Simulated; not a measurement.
**Bands of PdS**

```
Pd S
1.0
     3.65823    0.00000    0.00000
    -1.82912    3.16812    0.00000
     0.00000    0.00000    6.79370
Pd S
2 2
Cartesian
  0.0000 2.1121 0.0915
  1.8291 1.0560 3.4883
  0.0000 2.1121 2.4629
  1.8291 1.0560 5.8598
```

Atom numbers follow the list: Pd1, Pd2, S3, S4.

The cell was built from the wurtzite type and relaxed in the same program, and has space group P6_3mc; it needn't be a known or the stable phase.

Spin polarisation is left out, and whether a magnetic state lies lower isn't shown here.

Level of theory: DFT, PBE, all-electron LAPW, scalar-relativistic.

The runs use a Γ-centred 12×12×7 k mesh, Fermi–Dirac smearing of 0.05 eV, basis error target 1 meV/atom, no spin polarisation.

Points in fractions of the reciprocal vectors of this cell: Γ (0, 0, 0), M (0.5, 0, 0), K (0.333, 0.333, 0), A (0, 0, 0.5), L (0.5, 0, 0.5), H (0.333, 0.333, 0.5). The path joins them by straight lines in the order Γ–M–K–Γ–A–L–H–A–L; legs that retrace an earlier one aren't tabulated. Energies are in eV from the Fermi level.

Task: Metal or insulator at this level of theory?

Result: No gap opens: metallic or semimetallic.

Task: Tabulate bands 40 to 45, counted from the lowest band of the run, along the path.

Result: 
```tsv
k (1/Å)	point	band 40	band 41	band 42	band 43	band 44	band 45
0.00	Γ	0.49	0.49	1.48	1.83	1.83	2.42
0.25		0.00	0.29	1.13	1.53	1.75	2.96
0.50		-0.98	-0.20	0.24	1.19	1.49	3.84
0.74		-1.79	-0.76	-0.62	0.22	1.13	4.72
0.99	M	-1.95	-1.49	-1.04	-0.33	0.95	4.85
1.13		-1.80	-1.64	-0.97	-0.41	0.85	5.05
1.28		-1.75	-1.54	-0.87	-0.57	0.61	5.14
1.42		-1.69	-1.43	-0.76	-0.59	0.26	4.84
1.56	K	-1.55	-1.55	-0.56	-0.56	-0.04	4.70
1.85		-1.72	-1.64	-1.05	0.16	0.55	5.23
2.14		-1.13	-0.69	-0.04	1.04	1.22	4.34
2.42		-0.11	0.17	1.01	1.53	1.70	3.09
2.71	Γ	0.49	0.49	1.48	1.83	1.83	2.42
2.82		0.54	0.54	1.12	1.77	1.77	2.73
2.94		0.46	0.67	0.67	1.61	1.61	3.26
3.06		-0.27	0.87	0.87	1.38	1.38	3.79
3.17	A	-1.00	1.11	1.11	1.11	1.11	4.27
3.42		-1.01	0.62	0.62	0.98	0.98	4.77
3.67		-1.22	-0.10	-0.10	0.62	0.62	5.12
3.92		-1.74	-0.51	-0.51	0.19	0.19	4.79
4.16	L	-2.14	-0.66	-0.66	-0.03	-0.03	4.62
4.31		-2.14	-0.74	-0.74	-0.07	-0.07	4.80
4.45		-2.10	-0.91	-0.91	-0.13	-0.13	5.22
4.59		-2.03	-1.04	-1.04	-0.17	-0.17	5.65
4.74	H	-2.00	-1.07	-1.07	-0.19	-0.19	5.90
5.02		-1.92	-0.94	-0.94	-0.06	-0.06	5.56
5.31		-1.30	-0.32	-0.32	0.36	0.36	5.42
5.59		-1.02	0.51	0.51	0.92	0.92	4.89
5.88	A	-1.00	1.11	1.11	1.11	1.11	4.27
```

The run behind this (4 atoms in its input) took 4 min (wall time) on one thread (processor not recorded). The program was a development build.
